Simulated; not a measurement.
## Ca2Sn with a Ca vacancy — gradients around a point defect

Defect: a Ca vacancy, cell charge -2, 23 atoms; a supercell of Ca2Sn (space group Pnma) built from a computed structure from the Materials Project (it need not be an observed phase), with the ions relaxed around the defect (PBE).

Space group Cm (No. 8); a = 15.8880, b = 10.1336, c = 12.4300 Å, β = 129.72°.

```
site  Wyckoff  site symmetry       x       y       z
 Ca1       2a              m  0.7473  0.0000  0.5681
 Ca2       2a              m  0.2336  0.0000  0.5680
 Ca3       4b              1  0.5127  0.2350  0.4165
 Ca5       2a              m  0.1841  0.0000  0.9390
 Ca6       2a              m  0.6586  0.0000  0.9287
 Ca7       4b              1  0.0710  0.2653  0.0789
 Ca9       2a              m  0.4704  0.5000  0.1799
Ca10       4b              1  0.2680  0.7417  0.8090
Ca12       2a              m  0.7976  0.0000  0.3144
Ca13       2a              m  0.7897  0.5000  0.3107
Ca14       4b              1  0.9623  0.7459  0.6910
Sn16       2a              m  0.0502  0.0000  0.6035
Sn17       2a              m  0.0658  0.5000  0.6161
Sn18       4b              1  0.7095  0.7443  0.4026
Sn20       2a              m  0.9547  0.0000  0.9000
Sn21       2a              m  0.4346  0.0000  0.8777
Sn22       4b              1  0.2942  0.2585  0.1076
```

One atom of each set is listed; the run and its k-mesh use a cell of 23 atoms with edges of 10.82, 12.43, 9.42 Å.

The vacancy sits at fractional position (0.4778, 0.0000, 0.1829).

Computed with an electronic-structure code: DFT, r2SCAN, plane waves and PAW, scalar-relativistic, 500 eV cutoff, Γ-centred 3×3×3 k-points, Fermi–Dirac smearing 0.01 eV, cell charge -2.

V_zz is the principal component of the electric field gradient with the largest magnitude, η = (V_xx − V_yy)/V_zz and C_Q = eQV_zz/h.

Moments used: Q(43Ca) = -40.80 mb. A dash for C_Q marks nuclei without such a moment.

Task: What gradients do the nuclei at and around the defect feel?

Result: The run is not spin-polarised.

```json
{"site": "Sn21", "atoms alike": "1", "distance (Å)": "3.40", "V_zz (10²¹ V/m²)": "-4.66", "η": "0.81", "C_Q (MHz)": "–"}
{"site": "Ca7", "atoms alike": "2", "distance (Å)": "3.46", "V_zz (10²¹ V/m²)": "1.81", "η": "0.97", "C_Q (MHz)": "-1.78"}
{"site": "Ca3", "atoms alike": "2", "distance (Å)": "3.51", "V_zz (10²¹ V/m²)": "-1.49", "η": "0.81", "C_Q (MHz)": "1.47"}
{"site": "Sn22", "atoms alike": "2", "distance (Å)": "3.57", "V_zz (10²¹ V/m²)": "-6.26", "η": "0.54", "C_Q (MHz)": "–"}
{"site": "Ca5", "atoms alike": "1", "distance (Å)": "3.59", "V_zz (10²¹ V/m²)": "1.91", "η": "0.52", "C_Q (MHz)": "-1.88"}
{"site": "Sn18", "atoms alike": "2", "distance (Å)": "3.86", "V_zz (10²¹ V/m²)": "-6.93", "η": "0.22", "C_Q (MHz)": "–"}
{"site": "Ca1", "atoms alike": "1", "distance (Å)": "3.88", "V_zz (10²¹ V/m²)": "1.73", "η": "0.48", "C_Q (MHz)": "-1.71"}
{"site": "Ca13", "atoms alike": "1", "distance (Å)": "4.19", "V_zz (10²¹ V/m²)": "1.88", "η": "0.03", "C_Q (MHz)": "-1.86"}
{"site": "Ca12", "atoms alike": "1", "distance (Å)": "4.23", "V_zz (10²¹ V/m²)": "1.10", "η": "0.37", "C_Q (MHz)": "-1.09"}
{"site": "Sn20", "atoms alike": "1", "distance (Å)": "6.04", "V_zz (10²¹ V/m²)": "-1.70", "η": "0.88", "C_Q (MHz)": "–"}
{"site": "Ca14", "atoms alike": "2", "distance (Å)": "6.46", "V_zz (10²¹ V/m²)": "-0.84", "η": "0.74", "C_Q (MHz)": "0.827"}
```

The nearest sites are listed, then the nearest (where missing) and the farthest of each element: 11 of 17 sites, with |V_zz| up to 4.64 on the others.

In the pure host the sites of Ca and Sn aren't cubic and carry a gradient already, which isn't given here, so their values aren't the defect's effect alone.

The defect repeats with the cell of 23 atoms, so it feels its images. Sn20 and Ca14 lie about as near to a second image as to the first, so V_zz and η there (zeros too) aren't those beside a lone defect. A uniform background compensates the cell's charge. Without spin–orbit coupling (the program notes it for Sn) the gradients can shift by some per cent, and by up to a factor of two as the program warns. With these PAW files V_zz is typically within 2 to 3 % of all-electron values, but misses above 10 % occur on Sn. With a gap of 0.4 eV on this mesh, small gradients can still move by 0.1 × 10²¹ V/m² or more as the k-mesh gets denser. Where η is near 1 the sign of V_zz means little.

The run behind this (23 atoms in its input) took 2.3 min on 4 threads of Arm Neoverse V1. The command was `dft run input.yaml --threads 4 --pin off --max-ram 8192MiB --backend cpu --events-out ev --progress --plain --runs-dir out`. The machine was shared, so the time is rough. The program was a development build.
